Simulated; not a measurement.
Steps from a short run of molecular dynamics on a 2×2×1 supercell (16 atoms) of CdSe (wurtzite), relaxed with r2SCAN; forces from PBE in a plane-wave code, 3×3×2 mesh, Fermi-Dirac smearing of 0.039 eV, a Langevin thermostat at fixed volume, set at 450 K. Computed, non-magnetic; the trajectory is short and the cell small, so nothing here is a converged average.

Cell vectors in Å:
```
 8.6814  0.0000  0.0000
-4.3407  7.5184  0.0000
 0.0000  0.0000  7.0766
```

Task: At 12 fs the positions in Å are
```
Cd  -0.005   2.505   0.024
Cd   2.165   1.273   3.549
Se  -0.045   2.480   2.629
Se   2.154   1.281   6.175
Cd  -2.176   6.289   0.008
Cd   0.023   5.011   3.521
Se  -2.168   6.251   2.636
Se   0.013   4.995   6.204
Cd   4.388   2.490  -0.007
Cd   6.538   1.259   3.556
Se   4.330   2.484   2.630
Se   6.522   1.233   6.231
Cd   2.149   6.258  -0.013
Cd   4.359   5.043   3.502
Se   2.175   6.279   2.659
Se   4.305   4.974   6.215
```
What are the forces, and how far does the free energy (smearing included) lie above that of step 0, with the atoms on their sites?

Result: 4.4 meV an atom; forces in eV/Å:
```
Cd   0.021   0.007  -0.198
Cd  -0.051  -0.088  -0.168
Se   0.330   0.207   0.271
Se   0.126  -0.122   0.163
Cd  -0.073  -0.092  -0.258
Cd  -0.055  -0.078   0.071
Se   0.145   0.183   0.174
Se  -0.256   0.067  -0.134
Cd  -0.227  -0.040  -0.022
Cd  -0.324  -0.046   0.098
Se   0.094   0.116   0.236
Se   0.069   0.022  -0.260
Cd   0.087  -0.073   0.101
Cd  -0.109  -0.260   0.193
Se  -0.022  -0.039  -0.032
Se   0.247   0.236  -0.235
```

Task: At 24 fs the positions in Å are
```
Cd  -0.018   2.503   0.055
Cd   2.156   1.287   3.557
Se  -0.077   2.455   2.596
Se   2.153   1.304   6.162
Cd  -2.179   6.307   0.013
Cd   0.042   5.016   3.508
Se  -2.174   6.231   2.614
Se   0.015   4.983   6.216
Cd   4.430   2.469  -0.017
Cd   6.552   1.257   3.579
Se   4.338   2.460   2.619
Se   6.533   1.233   6.262
Cd   2.128   6.256  -0.027
Cd   4.383   5.068   3.479
Se   2.190   6.294   2.654
Se   4.270   4.919   6.236
```
What are the forces, and how far does the free energy (smearing included) lie above that of step 0, with the atoms on their sites?

Result: 15.9 meV an atom; forces in eV/Å:
```
Cd   0.165   0.025  -0.512
Cd  -0.039  -0.142  -0.297
Se   0.551   0.385   0.690
Se   0.091  -0.217   0.275
Cd  -0.177  -0.153  -0.473
Cd  -0.076  -0.144   0.105
Se   0.368   0.373   0.327
Se  -0.403   0.090  -0.285
Cd  -0.459  -0.069   0.109
Cd  -0.495  -0.072   0.165
Se   0.056   0.204   0.325
Se   0.189  -0.125  -0.505
Cd   0.197  -0.127   0.157
Cd  -0.297  -0.509   0.360
Se  -0.078  -0.124  -0.010
Se   0.407   0.604  -0.430
```

Task: At 42 fs the positions in Å are
```
Cd  -0.041   2.516   0.067
Cd   2.138   1.296   3.539
Se  -0.100   2.399   2.562
Se   2.148   1.338   6.180
Cd  -2.177   6.315  -0.004
Cd   0.063   5.033   3.511
Se  -2.155   6.211   2.551
Se  -0.029   4.986   6.204
Cd   4.483   2.434  -0.041
Cd   6.569   1.255   3.610
Se   4.380   2.430   2.627
Se   6.568   1.240   6.279
Cd   2.092   6.235  -0.057
Cd   4.405   5.079   3.464
Se   2.221   6.293   2.647
Se   4.222   4.853   6.270
```
What are the forces, and how far does the free energy (smearing included) lie above that of step 0, with the atoms on their sites?

Result: 33.7 meV an atom; forces in eV/Å:
```
Cd   0.395   0.108  -0.700
Cd   0.112  -0.181  -0.197
Se   0.766   0.711   1.027
Se   0.090  -0.357   0.058
Cd  -0.413  -0.066  -0.704
Cd  -0.089  -0.272  -0.031
Se   0.386   0.427   0.742
Se  -0.305   0.043  -0.343
Cd  -0.706  -0.115   0.376
Cd  -0.626  -0.196   0.185
Se  -0.142   0.261   0.259
Se   0.186  -0.502  -0.660
Cd   0.277  -0.073   0.251
Cd  -0.274  -0.659   0.455
Se  -0.204  -0.139  -0.041
Se   0.546   1.007  -0.676
```

Task: At 48 fs the positions in Å are
```
Cd  -0.041   2.523   0.064
Cd   2.133   1.301   3.529
Se  -0.101   2.386   2.551
Se   2.142   1.353   6.186
Cd  -2.178   6.317  -0.015
Cd   0.073   5.028   3.523
Se  -2.141   6.217   2.540
Se  -0.046   4.990   6.198
Cd   4.498   2.423  -0.042
Cd   6.570   1.258   3.619
Se   4.390   2.426   2.628
Se   6.583   1.245   6.276
Cd   2.083   6.224  -0.064
Cd   4.410   5.074   3.463
Se   2.229   6.284   2.650
Se   4.206   4.843   6.275
```
What are the forces, and how far does the free energy (smearing included) lie above that of step 0, with the atoms on their sites?

Result: 36.8 meV an atom; forces in eV/Å:
```
Cd   0.427   0.143  -0.707
Cd   0.153  -0.195  -0.130
Se   0.751   0.758   1.099
Se   0.148  -0.409  -0.038
Cd  -0.500  -0.014  -0.677
Cd  -0.113  -0.268  -0.130
Se   0.324   0.359   0.809
Se  -0.247   0.023  -0.313
Cd  -0.758  -0.079   0.390
Cd  -0.612  -0.245   0.136
Se  -0.175   0.266   0.246
Se   0.135  -0.625  -0.634
Cd   0.278  -0.001   0.290
Cd  -0.185  -0.625   0.433
Se  -0.239  -0.087  -0.073
Se   0.612   1.000  -0.699
```

Task: At 66 fs the positions in Å are
```
Cd  -0.017   2.544   0.055
Cd   2.138   1.324   3.501
Se  -0.084   2.379   2.542
Se   2.111   1.392   6.187
Cd  -2.188   6.340  -0.032
Cd   0.110   4.981   3.567
Se  -2.100   6.252   2.542
Se  -0.107   5.021   6.170
Cd   4.513   2.382  -0.035
Cd   6.572   1.246   3.636
Se   4.408   2.414   2.670
Se   6.628   1.234   6.219
Cd   2.078   6.191  -0.065
Cd   4.431   5.058   3.475
Se   2.241   6.250   2.643
Se   4.182   4.813   6.270
```
What are the forces, and how far does the free energy (smearing included) lie above that of step 0, with the atoms on their sites?

Result: 36.3 meV an atom; forces in eV/Å:
```
Cd   0.177   0.260  -0.628
Cd   0.161  -0.288   0.027
Se   0.501   0.728   1.068
Se   0.439  -0.572  -0.193
Cd  -0.703   0.073  -0.477
Cd  -0.193  -0.150  -0.463
Se   0.190   0.132   0.766
Se   0.029  -0.082  -0.024
Cd  -0.617  -0.081   0.407
Cd  -0.445  -0.316  -0.220
Se  -0.121   0.329  -0.068
Se  -0.068  -0.616  -0.068
Cd   0.181   0.096   0.252
Cd  -0.026  -0.465   0.328
Se  -0.227   0.020  -0.064
Se   0.722   0.932  -0.641
```

Cost: the PBE dynamics run behind this (16 atoms in its input) was stopped at its time limit after 7.6 min of wall time on 4 threads of Arm Neoverse V2, with a peak memory of 2.3 GiB. Launch command: `dft run input.yaml --threads 4 --pin off --max-ram 3686MiB --backend cpu --events-out ev --progress --plain --runs-dir out`. The host was shared, so the time is rough. The program was a development build.
